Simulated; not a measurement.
Method: DFT PBE, scalar-relativistic, plane waves, PAW. All cells share a 420 eV cutoff and Γ-centred k meshes spaced at most about 0.3 Å⁻¹ (2π included). No spin polarisation in the final relaxations.

These are static total energies at zero pressure.

Compare these two cells of SnPb2S3, each relaxed at this level.

A.

```xyz
6
Lattice="4.2127 0.0000 0.0000 -2.1064 3.6483 0.0000 0.0000 0.0000 10.3227" Properties=species:S:1:pos:R:3 pbc="T T T"
Sn    0.0000    0.0000    5.1613
Pb    2.1064    1.2161    8.5727
Pb    0.0000    2.4322    1.7500
S     0.0000    2.4322    6.8109
S     0.0000    0.0000    0.0000
S     2.1064    1.2161    3.5118
```

B.

```xyz
6
Lattice="4.2122 0.0000 0.0000 -2.1061 3.6479 0.0000 0.0000 0.0000 10.3331" Properties=species:S:1:pos:R:3 pbc="T T T"
Sn    0.0000    0.0000   10.1300
Pb    2.1061    1.2160    6.7181
Pb    0.0000    2.4319    3.2146
S     0.0000    0.0000    4.9097
S     2.1061    1.2160    1.3932
S     0.0000    2.4319    8.4239
```

Problem. Which is lower in energy, and by how much?

Solution. They are level within the accuracy (under 1 meV/atom apart). A has Sn and Pb ordered on rock salt sites, space group P-3m1 (No. 164), 26.4 Å³/atom and a gap of 0.14 eV on its mesh; B has Sn and Pb ordered on rock salt sites, space group P3m1 (No. 156), 26.5 Å³/atom and a gap of 0.18 eV. In A, around Sn lie 6 S at 2.94 Å; Pb is surrounded by 6 S at 3.00 Å; around S on a site of symmetry 3m lie 3 Sn at 2.94 Å and 3 Pb at 3.00 Å; 1 more site not described. In B, Sn is surrounded by 6 S at 2.91–2.97 Å; Pb on its first site has 6 S at 2.97–3.03 Å; around S on its first site lie 6 Pb at 2.96–3.03 Å; 3 more sites not described. Both come from invented guesses.

Spin–orbit coupling, which can matter for Pb, is left out. Kohn–Sham gaps at this level usually fall short of measured ones. The missing spin–orbit coupling can work the other way here. Cells relaxed within their symmetry can be saddle points.

Time and hardware: of two of the runs behind this (PBE cell relaxation; inputs of 6 atoms), the shorter needed 49 s of wall time and the longer 83 s, on one thread of AMD EPYC 9R45 (Zen 5). Launch command: `dft run input.yaml --threads 1 --pin off --max-ram 2560MiB --backend cpu --events-out ev --progress --plain --runs-dir out`. The hosts were shared with other jobs. The program was a development build.
